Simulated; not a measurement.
This guess for SiC3 is about to be relaxed.

```cif
data_structure
_symmetry_space_group_name_H-M 'P 1'
_symmetry_Int_Tables_number 1
_cell_length_a 5.6000
_cell_length_b 5.6000
_cell_length_c 7.5000
_cell_angle_alpha 90.000
_cell_angle_beta 90.000
_cell_angle_gamma 120.000
_cell_volume 203.69
loop_
_atom_site_label
_atom_site_type_symbol
_atom_site_fract_x
_atom_site_fract_y
_atom_site_fract_z
_atom_site_occupancy
Si1 Si 0.66667 0.33333 0.25000 1
Si2 Si 0.00000 0.00000 0.25000 1
Si3 Si 0.33333 0.66667 0.75000 1
Si4 Si 0.00000 0.00000 0.75000 1
C1 C 0.63060 0.81530 0.25000 1
C2 C 0.48200 0.96400 0.25000 1
C3 C 0.18470 0.81530 0.25000 1
C4 C 0.18470 0.36940 0.25000 1
C5 C 0.03600 0.51800 0.25000 1
C6 C 0.48200 0.51800 0.25000 1
C7 C 0.81530 0.18470 0.75000 1
C8 C 0.51800 0.03600 0.75000 1
C9 C 0.36940 0.18470 0.75000 1
C10 C 0.51800 0.48200 0.75000 1
C11 C 0.81530 0.63060 0.75000 1
C12 C 0.96400 0.48200 0.75000 1
```

All numbers below come from DFT PBE, scalar-relativistic, plane waves, PAW. Cutoff 420 eV, Gaussian smearing, Γ-centred meshes. Cell and atoms relax first on a coarse mesh, the cell is then made exact in the group found at 0.06 to 0.08 Å, and last on a converged mesh; the steps can't lower the symmetry of their start. No spin polarisation.

A guess keeps its type if space group and coordination stay and the shape of the cell changes little (axis ratios within about 15 %, angles within 6°); the volume may change.

**Question.** Does it keep its structure type, or change into something else?

**Answer.** It keeps its type. The symmetry stays P6_3/mmc (No. 194). The volume per atom shrinks by 1.8 %, from 12.7 to 12.5 Å³. The shortest distance stays 1.44 Å (C–C). The ratio c/a of the conventional cell changes by a factor of 0.96. Counting neighbours within 15 % of an atom's shortest distance, the start has C 2, Si 3 and the end C 2, Si 3.

The last run used a 6×6×4 mesh (in the run's order of axes) for its 16-atom cell and Gaussian smearing of 0.10 eV. Weakly bound directions are ill-defined at this level, which has no dispersion term. Symmetry constrained the relaxation, so the result can be a saddle point. Another cell of the same search, in R-3m, lies 119 meV/atom lower, so this cell isn't the stable form at this level.

Wall times, where recorded: PBE cell relaxation (3 runs, 8 to 16 atoms), 17 to 51 s each; PBE single point (2 runs, 16 atoms), 59 s each. They ran on one thread of Arm Neoverse V2. Launch command: `dft run input.yaml --threads 1 --pin off --max-ram 2560MiB --backend cpu --events-out ev --progress --plain --runs-dir out`. The times give a sense of scale, and aren't a controlled comparison. The hosts were shared, so the times are rough. The program was a development build.
